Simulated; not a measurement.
# Transmission past a defect: Pd wire along [110], 2 atoms a period, Li placed on top of one Pd

What does the defect do to the conductance?

Calculated with an electronic-structure code; DFT PBE, plane waves, PAW; relaxation of a wire's period, in the first sound run; inputs show where later runs differ.

**1. The starting structure**

The cell holds 2 atoms: 2 Pd. Cell: a = 8.770 Å, b = 8.193 Å, c = 2.786 Å, α = 90.0°, β = 90.0°, γ = 90.0°. Vacuum lies along a and b. The structure's axis is c.

**2. The relaxed wire**

Band widths follow the bond lengths, so the wire is relaxed first. The atoms and the third cell vector are free; the box across stays fixed as vacuum. Moments are seeded so that a magnetic state can form if it lies lower. A Fermi-Dirac smearing is set since the result may be a metal. The pressure printed is a third of the stress's trace over the whole box, vacuum included; only the stress along the axis is relaxed.

Contents of input.yaml:

```yaml
crystal:
  lattice:
    - [8.77, 0.0, 0.0]
    - [0.0, 8.193, 0.0]
    - [0.0, 0.0, 2.7860007179]
  atoms:
    - { symbol: Pd, position: [0.387685291, 0.414988405, 0.0], spin: 0.48 }
    - { symbol: Pd, position: [0.612314709, 0.585011639, 0.5], spin: 0.48 }
magnetization:
  spin_polarized: true
kpoints:
  mp_grid: { grid: [1, 1, 29] }
scf:
  occupations: { method: fermi_dirac, width: 0.05 }
hamiltonian:
  xc: pbe
relax:
  cell: { fix: [a, b, alpha, beta, gamma] }
  max_steps: 60
```

Run with:

```console
$ dft run input.yaml --threads 8 --pin off --max-ram 16384MiB --backend cpu --events-out ev --progress --plain --runs-dir out
```

Numbers of over 12 decimals in the logs are rounded to 6 here.

The program printed:

```text
Engine: dft, aarch64-unknown-linux-gnu
Pseudopotentials: kind: paw
Pseudopotential: Pd, paw, valence charge 18, recommended cutoff 420 eV (normal), Pd.paw
Functional definition: PBE
  parameter kappa = 0.804
  parameter beta = 0.066725
  exchange = pbe_x(kappa = kappa, mu = beta*pi^2/3)
  correlation = pbe_c(beta = beta)
Crystal: 2 atoms, lattice volume = 200.181 Å³
Basis set: ecut = 420 eV, 3975 PW (Γ), exchange–correlation on 120×120×40 points (8 copies of the dense FFT grid, shifted against one another)
Bands: 23, of which v1, the nominal top of the filled ones, is band 18 counted from 1 (17 counted from 0)
Symmetry: 4 space group operations
Space group: P21/m (ITA 11), of the structure as read, at distance tolerance 5.8e-5 Å
Magnetic group: BNS 11.50 (UNI 57), of the structure as read, at distance tolerance 5.8e-5 Å
k-points: 15 of 29
Non-local potential: Pd, projectors of the file, l = 0: 2, l = 1: 2, l = 2: 2, l = 3: 1
PAW form: soft (Blöchl's): semilocal exchange-correlation on the pseudo side does not see the compensation charge
PAW one-centre angular grid: Pd, 590 points (default); XC on 64 Gauss nodes
Initial density: superposition of atomic densities (neutral atoms: chi_scale 0, normalization atom)
Starting moments: Σ|m| = 0.96 μB on 2 of 2 sites
Initial wavefunctions: pseudopotential atomic-orbital guess
Functional: x = pbe(κ = 0.804, μ = 0.219515), c = pbe(β = 0.066725)
SCF iter   1: F=—  HF=-13943.613411 eV  |F-HF|=—  |Δ(HF+E_count)|=         —  Δρ=3.12e-2 (↑3.12e-2 ↓2.80e-2)  dr2=8.20e0  dr2_m=5.18e-2  M=0.788 μB ∫|m|=0.807 μB  β_m=0.30  ethr=3.10e-3  ⟨swp⟩=6.1  Hψ=3150  notcnv=0
preconditioner: auto → LDOS  [metal: Δε(μ)=0.016 eV  Ē_g=4.177 eV  σ=0.050 eV  W_gap=0.08  n_scr=20 (ndim 8)  ℏωp=11.7 eV  f_vac=0.702  D(μ)=5.53/eV (n_scr^D=26)]
spin=Collinear: LDOS preconditioning applied to the charge; magnetization (m = ρ↑ − ρ↓) channel mixes plain (no charge-response kernel on spin).
SCF iter   2: F=—  HF=-13942.374329 eV  |F-HF|=—  |Δ(HF+E_count)|=    1.24e0  Δρ=1.59e-2 (↑1.53e-2 ↓1.59e-2)  dr2=2.29e0  dr2_m=2.69e-2  M=0.854 μB ∫|m|=0.859 μB  β_m=0.30  ethr=3.10e-3  ⟨swp⟩=2.3  Hψ=1376  notcnv=0  defer=5
SCF iter   3: F=—  HF=-13941.968108 eV  |F-HF|=—  |Δ(HF+E_count)|=   4.06e-1  Δρ=7.38e-3 (↑4.41e-3 ↓7.38e-3)  dr2=2.80e-1  dr2_m=1.47e-2  M=0.877 μB ∫|m|=0.883 μB  β_m=0.30  ethr=3.10e-3  ⟨swp⟩=2.1  Hψ=1127  notcnv=0  defer=5
SCF iter   4: F=—  HF=-13941.973923 eV  |F-HF|=—  |Δ(HF+E_count)|=   5.82e-3  Δρ=2.67e-3 (↑2.67e-3 ↓2.19e-3)  dr2=1.93e-2  dr2_m=6.12e-3  M=0.879 μB ∫|m|=0.885 μB  β_m=0.30  ethr=7.77e-4  ⟨swp⟩=3.4  Hψ=1289  notcnv=0  defer=5
SCF iter   5: F=—  HF=-13941.988328 eV  |F-HF|=—  |Δ(HF+E_count)|=   1.44e-2  Δρ=1.88e-3 (↑1.88e-3 ↓1.54e-3)  dr2=6.36e-3  dr2_m=4.01e-3  M=0.887 μB ∫|m|=0.893 μB  β_m=1.00  ethr=5.37e-5  ⟨swp⟩=2.2  Hψ=925  notcnv=0  defer=6
SCF iter   6: F=—  HF=-13941.995263 eV  |F-HF|=—  |Δ(HF+E_count)|=   6.93e-3  Δρ=7.34e-4 (↑6.80e-4 ↓7.34e-4)  dr2=1.28e-3  dr2_m=4.90e-4  M=0.913 μB ∫|m|=0.922 μB  β_m=1.00  ethr=1.77e-5  ⟨swp⟩=2.2  Hψ=1131  notcnv=0  defer=6
SCF iter   7: F=—  HF=-13941.995701 eV  |F-HF|=—  |Δ(HF+E_count)|=   4.38e-4  Δρ=4.09e-4 (↑2.64e-4 ↓4.09e-4)  dr2=1.26e-4  dr2_m=1.75e-4  M=0.931 μB ∫|m|=0.941 μB  β_m=1.00  ethr=3.56e-6  ⟨swp⟩=2.3  Hψ=1188  notcnv=0  defer=6
SCF iter   8: F=—  HF=-13941.996050 eV  |F-HF|=—  |Δ(HF+E_count)|=   3.49e-4  Δρ=2.55e-4 (↑2.55e-4 ↓2.28e-4)  dr2=3.17e-5  dr2_m=8.38e-5  M=0.945 μB ∫|m|=0.956 μB  β_m=1.00  ethr=3.50e-7  ⟨swp⟩=2.5  Hψ=1083  notcnv=0  defer=6
SCF iter   9: F=—  HF=-13941.996348 eV  |F-HF|=—  |Δ(HF+E_count)|=   2.98e-4  Δρ=1.83e-4 (↑1.83e-4 ↓1.51e-4)  dr2=5.60e-6  dr2_m=4.56e-5  M=0.956 μB ∫|m|=0.967 μB  β_m=1.00  ethr=8.79e-8  ⟨swp⟩=2.0  Hψ=1082  notcnv=0  defer=6
SCF iter  10: F=—  HF=-13941.996532 eV  |F-HF|=—  |Δ(HF+E_count)|=   1.84e-4  Δρ=1.34e-4 (↑1.34e-4 ↓1.18e-4)  dr2=1.30e-6  dr2_m=2.81e-5  M=0.964 μB ∫|m|=0.975 μB  β_m=0.30  ethr=1.56e-8  ⟨swp⟩=2.0  Hψ=1220  notcnv=0  defer=6
Mixer restart at iter 10: flushing history
spin-set hold released at iteration 10 (site moments contracting): the magnetisation degrees of freedom join the quasi-Newton model from the next iteration; the mixer history was flushed
SCF iter  11: F=—  HF=-13941.996678 eV  |F-HF|=—  |Δ(HF+E_count)|=   1.46e-4  Δρ=1.59e-4 (↑1.59e-4 ↓1.36e-4)  dr2=1.39e-6  dr2_m=3.85e-5  M=0.967 μB ∫|m|=0.978 μB  β_m=0.50  ethr=3.62e-9  ⟨swp⟩=2.0  Hψ=1222  notcnv=0  defer=6
SCF iter  12: F=—  HF=-13941.996757 eV  |F-HF|=—  |Δ(HF+E_count)|=   7.88e-5  Δρ=1.61e-4 (↑1.61e-4 ↓1.47e-4)  dr2=1.70e-6  dr2_m=4.22e-5  M=0.980 μB ∫|m|=0.992 μB  β_m=0.53  ethr=3.62e-9  ⟨swp⟩=3.0  Hψ=1395  notcnv=0  defer=6
SCF iter  13: F=—  HF=-13941.996802 eV  |F-HF|=—  |Δ(HF+E_count)|=   4.49e-5  Δρ=9.88e-5 (↑9.88e-5 ↓6.28e-5)  dr2=5.50e-6  dr2_m=9.69e-6  M=0.995 μB ∫|m|=1.007 μB  β_m=0.64  ethr=3.62e-9  ⟨swp⟩=2.9  Hψ=1475  notcnv=0  defer=6
SCF iter  14: F=—  HF=-13941.996815 eV  |F-HF|=—  |Δ(HF+E_count)|=   1.32e-5  Δρ=2.31e-5 (↑9.38e-6 ↓2.31e-5)  dr2=4.83e-7  dr2_m=3.80e-7  M=1.006 μB ∫|m|=1.019 μB  β_m=0.70  ethr=3.62e-9  ⟨swp⟩=2.5  Hψ=1370  notcnv=0  defer=6
SCF iter  15: F=—  HF=-13941.996815 eV  |F-HF|=—  |Δ(HF+E_count)|=   1.97e-7  Δρ=1.24e-5 (↑4.80e-6 ↓1.24e-5)  dr2=5.11e-8  dr2_m=1.23e-7  M=1.006 μB ∫|m|=1.019 μB  β_m=0.85  ethr=2.78e-10  ⟨swp⟩=2.3  Hψ=2448  notcnv=0
SCF iter  16: F=—  HF=-13941.996815 eV  |F-HF|=—  |Δ(HF+E_count)|=   1.56e-7  Δρ=2.78e-6 (↑1.79e-6 ↓2.78e-6)  dr2=2.35e-8  dr2_m=3.03e-9  M=1.007 μB ∫|m|=1.020 μB  β_m=0.74  ethr=1.42e-10  ⟨swp⟩=4.0  Hψ=2202  notcnv=0
SCF iter  17: F=-13941.996815 eV  HF=-13941.996815 eV  |F-HF|=3.77e-10  |Δ(HF+E_count)|=   3.93e-9  Δρ=9.83e-7 (↑3.97e-7 ↓9.83e-7)  dr2=5.48e-10  dr2_m=7.77e-10  M=1.007 μB ∫|m|=1.020 μB  ethr=6.53e-11  ⟨swp⟩=3.0  Hψ=1905  notcnv=0
SCF 1 converged in 17 iterations: F = -13941.996815 eV  dr2 = 5.48e-10
  greatest PAW one-centre occupation: 1.000 electrons in one spin orbital (limit 2), on the Pd atom at site 1 (counted from 0), in its partial waves of l = 0
relax step   1: F+E_penalty+E_count = -13941.99681504 eV  Δ(F+E_penalty+E_count) = +0.000e0 eV  max|allowed force component| = 7.748e-1 eV/Å  Δτ_max = 0.0000 Å  P = -1.855 GPa  Ω = 200.181 Å³  fix = [a, b, alpha, beta, gamma]  reactions: a -1.335, b -0.709 GPa; gamma +0.845 GPa/rad  (17 SCF iters, dr2 threshold 1.00e-7 eV, accepted)
Crystal: 2 atoms, lattice volume = 190.425 Å³
Basis set: ecut = 420 eV, 3751 PW (Γ), exchange–correlation on 120×120×40 points (8 copies of the dense FFT grid, shifted against one another)
[...]
SCF iter  13: F=-13942.272097 eV  HF=-13942.272097 eV  |F-HF|=7.64e-11  |Δ(HF+E_count)|=  4.80e-10  Δρ=4.29e-7 (↑3.60e-7 ↓4.29e-7)  dr2=4.44e-10  dr2_m=5.40e-11  M=0.572 μB ∫|m|=0.576 μB  ethr=6.06e-12  ⟨swp⟩=1.0  Hψ=1971  notcnv=0
SCF 3 converged in 13 iterations: F = -13942.272097 eV  dr2 = 4.44e-10
relax step   3: F+E_penalty+E_count = -13942.27209742 eV  Δ(F+E_penalty+E_count) = -6.047e-2 eV  max|allowed force component| = 5.704e-2 eV/Å  Δτ_max = 0.0726 Å  P = -0.475 GPa  Ω = 187.514 Å³  energy of the carried Pulay correction = +8.746e-4 eV  fix = [a, b, alpha, beta, gamma]  reactions: a -0.208, b -0.147 GPa; gamma +0.046 GPa/rad  (13 SCF iters, dr2 threshold 2.00e-7 eV, accepted)
[...]
relax step   4: F+E_penalty+E_count = -13942.28686302 eV  Δ(F+E_penalty+E_count) = -1.477e-2 eV  max|allowed force component| = 4.982e-2 eV/Å  Δτ_max = 0.0180 Å  P = -0.112 GPa  Ω = 182.824 Å³  energy of the carried Pulay correction = +1.213e-3 eV  fix = [a, b, alpha, beta, gamma]  reactions: a -0.204, b -0.146 GPa; gamma +0.039 GPa/rad  (13 SCF iters, dr2 threshold 2.00e-7 eV, accepted)
[...]
relax step   5: F+E_penalty+E_count = -13942.28726467 eV  Δ(F+E_penalty+E_count) = -4.017e-4 eV  max|allowed force component| = 8.487e-3 eV/Å  Δτ_max = 0.0061 Å  P = -0.086 GPa  Ω = 183.133 Å³  energy of the carried Pulay correction = +1.191e-3 eV  fix = [a, b, alpha, beta, gamma]  reactions: a -0.134, b -0.111 GPa; gamma -0.010 GPa/rad  (12 SCF iters, dr2 threshold 1.55e-7 eV, accepted)
Basis set: ecut = 420 eV, 3599 PW (Γ), exchange–correlation on 120×120×36 points (8 copies of the dense FFT grid, shifted against one another)
Initial wavefunctions: pseudopotential atomic-orbital guess (no wavefunctions were taken with the density)
iter 1 solved again at ethr=4.22e-7 eV; its pass at ethr=3.10e-3 eV (dr2=1.52e-4 eV) is discarded
SCF iter   1: F=—  HF=-13942.284828 eV  |F-HF|=—  |Δ(HF+E_count)|=         —  Δρ=1.00e-4 (↑1.00e-4 ↓9.13e-5)  dr2=1.12e-5  dr2_m=4.24e-8  M=0.466 μB ∫|m|=0.469 μB  β_m=0.30  ethr=4.22e-7  ⟨swp⟩=3.0  Hψ=5059  notcnv=0
preconditioner: auto → LDOS  [metal: Δε(μ)=0.013 eV  Ē_g=5.746 eV  σ=0.050 eV  W_gap=0.07  n_scr=20 (ndim 8)  ℏωp=12.3 eV  f_vac=0.688  D(μ)=4.89/eV (n_scr^D=26)]
spin=Collinear: LDOS preconditioning applied to the charge; magnetization (m = ρ↑ − ρ↓) channel mixes plain (no charge-response kernel on spin).
SCF iter   2: F=—  HF=-13942.284832 eV  |F-HF|=—  |Δ(HF+E_count)|=   4.09e-6  Δρ=6.64e-5 (↑6.64e-5 ↓5.99e-5)  dr2=4.72e-6  dr2_m=2.42e-8  M=0.466 μB ∫|m|=0.469 μB  β_m=0.53  ethr=3.10e-8  ⟨swp⟩=2.3  Hψ=1167  notcnv=0
SCF iter   3: F=—  HF=-13942.284838 eV  |F-HF|=—  |Δ(HF+E_count)|=   6.57e-6  Δρ=1.25e-5 (↑1.25e-5 ↓1.15e-5)  dr2=2.44e-7  dr2_m=4.67e-9  M=0.467 μB ∫|m|=0.469 μB  β_m=0.60  ethr=1.31e-8  ⟨swp⟩=2.7  Hψ=1270  notcnv=0
SCF iter   4: F=—  HF=-13942.284838 eV  |F-HF|=—  |Δ(HF+E_count)|=   2.14e-7  Δρ=2.68e-6 (↑2.00e-6 ↓2.68e-6)  dr2=2.40e-8  dr2_m=1.92e-9  M=0.467 μB ∫|m|=0.469 μB  β_m=0.63  ethr=6.77e-10  ⟨swp⟩=2.2  Hψ=1099  notcnv=0
SCF iter   5: F=—  HF=-13942.284838 eV  |F-HF|=—  |Δ(HF+E_count)|=   5.08e-8  Δρ=1.49e-6 (↑1.09e-6 ↓1.49e-6)  dr2=6.49e-9  dr2_m=1.76e-9  M=0.467 μB ∫|m|=0.469 μB  β_m=0.71  ethr=6.66e-11  ⟨swp⟩=2.0  Hψ=992  notcnv=0
SCF iter   6: F=—  HF=-13942.284838 eV  |F-HF|=—  |Δ(HF+E_count)|=   1.16e-8  Δρ=1.03e-6 (↑8.80e-7 ↓1.03e-6)  dr2=1.44e-10  dr2_m=1.49e-9  M=0.467 μB ∫|m|=0.469 μB  β_m=0.85  ethr=1.80e-11  ⟨swp⟩=2.0  Hψ=994  notcnv=0
SCF iter   7: F=—  HF=-13942.284838 eV  |F-HF|=—  |Δ(HF+E_count)|=   3.26e-8  Δρ=8.85e-7 (↑8.54e-7 ↓8.85e-7)  dr2=9.32e-12  dr2_m=1.26e-9  M=0.467 μB ∫|m|=0.469 μB  β_m=0.93  ethr=1.00e-12  ⟨swp⟩=6.2  Hψ=3163  notcnv=0
SCF iter   8: F=—  HF=-13942.284838 eV  |F-HF|=—  |Δ(HF+E_count)|=   2.65e-9  Δρ=7.80e-7 (↑7.80e-7 ↓6.72e-7)  dr2=2.40e-10  dr2_m=7.59e-10  M=0.467 μB ∫|m|=0.469 μB  β_m=0.96  ethr=1.00e-12  ⟨swp⟩=6.8  Hψ=3290  notcnv=0
SCF iter   9: F=—  HF=-13942.284838 eV  |F-HF|=—  |Δ(HF+E_count)|=   2.76e-9  Δρ=4.56e-7 (↑4.56e-7 ↓3.39e-7)  dr2=3.06e-10  dr2_m=1.18e-10  M=0.467 μB ∫|m|=0.470 μB  β_m=0.95  ethr=1.00e-12  ⟨swp⟩=3.2  Hψ=1456  notcnv=0
SCF iter  10: F=—  HF=-13942.284838 eV  |F-HF|=—  |Δ(HF+E_count)|=  5.53e-10  Δρ=3.53e-7 (↑1.71e-7 ↓3.53e-7)  dr2=2.31e-10  dr2_m=3.41e-11  M=0.468 μB ∫|m|=0.470 μB  β_m=0.82  ethr=1.00e-12  ⟨swp⟩=2.2  Hψ=1255  notcnv=0
SCF iter  11: F=-13942.284838 eV  HF=-13942.284838 eV  |F-HF|=1.09e-11  |Δ(HF+E_count)|=  9.09e-12  Δρ=1.13e-7 (↑1.13e-7 ↓1.04e-7)  dr2=8.66e-12  dr2_m=1.72e-11  M=0.468 μB ∫|m|=0.470 μB  ethr=1.00e-12  ⟨swp⟩=4.1  Hψ=3185  notcnv=0
SCF 6 converged in 11 iterations: F = -13942.284838 eV  dr2 = 8.66e-12
relax step   6: F+E_penalty+E_count = -13942.28483843 eV  Δ(F+E_penalty+E_count) = +2.426e-3 eV  max|allowed force component| = 7.996e-3 eV/Å  Δτ_max = 0.0000 Å  P = -0.079 GPa  Ω = 183.133 Å³  fix = [a, b, alpha, beta, gamma]  reactions: a -0.130, b -0.108 GPa; gamma -0.012 GPa/rad  stress off target by 1.46e-3 GPa on what of the cell is left free  SCF on the basis re-selected at this cell (its energy is not comparable with the rows above)  (11 SCF iters)
basis re-selected at this cell: Δ(F+E_penalty+E_count) = +2.426e-3 eV, ΔP = +0.007 GPa vs the last step (what re-selecting the basis moved, of the pressure what is left beyond the Pulay correction that the steps carried, after the strain that the cell walked since its last selection, with what the two solves' SCF thresholds leave and, on support functions, any second-order correction that the steps lacked; it is no measure of the basis error at this ecutwfc). The dense FFT grid was sized anew with the basis: this SCF ran on 60×60×18 points, the steps before it on 60×60×20, so part of this shift can come from that change (see relax.cell in the input reference). [rest of the remark cut]
SCF converged after 11 iterations
Magnetization: 0.4677 μB (18.2338 up, 17.7662 down)
Absolute magnetization: 0.4701 μB (∫|ρ↑−ρ↓|, with the PAW one-centre terms)
Spin contamination: 0.0027 ħ² per cell (⟨S²⟩ above its minimum at these occupations)
Per-site moments (μB) at R_I (Å): [(0.207479, 1.051350), (0.207479, 1.051350)]
Free energy (F): -13942.284838 eV
Harris-Foulkes:  -13942.284838 eV  (|F-HF|=1.09e-11)
Internal energy: -13942.245373 eV  (E = F + TS)
E sigma→0 (E₀):  -13942.265106 eV
Entropy (-TS):   -0.039465 eV (-19.733 meV/atom)
Fermi energy:    -1.092398 eV
--- Per-component energies (eV) ---
  E_band       = -991.144417
  E_kinetic    = 1029.576611
  E_local      = -12855.660166  (includes V_loc(G=0)·N_el)
  E_nonlocal   = 438.046467
  E_hartree    = 5739.147982
  E_xc         = -333.348590
  E_vxc        = -417.402319  (∫ρ·V_xc dr)
  E_paw        = -7503.628911  (= ΣΔE_a)
  E_vpaw       = -664.001054  (= ΣTr[D̂ρ^β])
  E_aug_tail   = 0.000401  (compensation charges beyond the density's cutoff)
  E_ewald      = -456.379167
  E_smearing   = -0.039465  (= −TS)
  E_closure    = 0.000000  (closes the sum)
  Σ components = -13942.284838   (vs F -13942.284838, Δ=0.00e0)
--- Forces (eV/Å), atoms counted from 1 ---
  atom   1  Pd     0.00799649     0.00470203     0.00000000
  atom   2  Pd    -0.00799649    -0.00470203    -0.00000000
  max |Σ_I F_I| component: 0.00e0 eV/Å
--- Stress (GPa, compression-positive) ---
       -0.130117       0.011801      -0.000000
        0.011801      -0.107753       0.000000
       -0.000000       0.000000       0.001465
  P = ⅓ Tr σ = -0.0788 GPa (-0.788 kbar)
--- Relaxed structure (5 steps of the walk, 5 accepted, 1 SCFs on fresh bases) ---
  F+E_penalty+E_count = -13942.28483843 eV   max|allowed force component| = 7.996e-3 eV/Å   (the final SCF, on the basis selected at the relaxed cell)
  cell:  # Å, volume = 183.1326 Å³
    - [8.77, 0, 0]
    - [0, 8.193, 0]
    - [0, 0, 2.548726]
  atoms:
    - { symbol: Pd, position: [0.392907, 0.418310, 0] }
    - { symbol: Pd, position: [0.607093, 0.581690, 0.5] }
```

Wall time 11 s (8 threads of Arm Neoverse V2, shared host); peak memory 0.56 GiB; 79 s of CPU time.

The steps of the relaxation:

```csv
step,energy less that of the first step (eV),largest force component (eV/Å),pressure (GPa),volume (Å³)
1,0.0000,0.7748,-1.86,200.18
2,-0.2148,0.6338,0.28,190.43
3,-0.2753,0.0570,-0.47,187.51
4,-0.2900,0.0498,-0.11,182.82
5,-0.2905,0.0085,-0.09,183.13
6*,-0.2880,0.0080,-0.08,183.13
```

Relaxation steps marked * repeat the geometry before them on a plane-wave basis chosen anew for their cell, so energy and pressure can jump there.

The run keeps the 4 symmetry operations that it works with, so distortions that break them were not tested.

```csv
cell as run,before,after,change
c (Å),2.786,2.549,-8.5 %
```

The atoms that moved most (Å, along periodic axes as changes of fractional coordinates times the final cell, across vacuum about the mean position):

| atom | dx | dy | dz | length |
| --- | --- | --- | --- | --- |
| Pd1 | 0.046 | 0.027 | 0.000 | 0.053 |
| Pd2 | -0.046 | -0.027 | 0.000 | 0.053 |

Final coordinates:

```
Pd
1.0
     8.77000    0.00000    0.00000
     0.00000    8.19300    0.00000
     0.00000    0.00000    2.54873
Pd
2
Direct
  0.39291 0.41831 0.00000
  0.60709 0.58169 0.50000
```

Numbers from this step:

| Quantity | Value |
| --- | --- |
| energy at zero smearing | -13942.2651 eV |
| total moment | 0.4677 μB |
| absolute moment | 0.4701 μB |
| cell length along the wire | 2.549 Å |

Site moment by atom:

| atom | site moment (μB) |
| --- | --- |
| Pd1 | 0.207 |
| Pd2 | 0.207 |

The cell's length comes to 2.549 Å with an absolute moment of 0.47 μB a cell.

(Part 1 of 4 ends here.)

[Logs are printed without paths, hosts, clocks, repeated set-up lines and the standing remarks that a program may print on its own settings, such as how far it seeks lower states.]

[Hosts, paths, dates, database ids (printed as entryN), source tags and the programs' standing remarks are cut or masked in the printed files.]
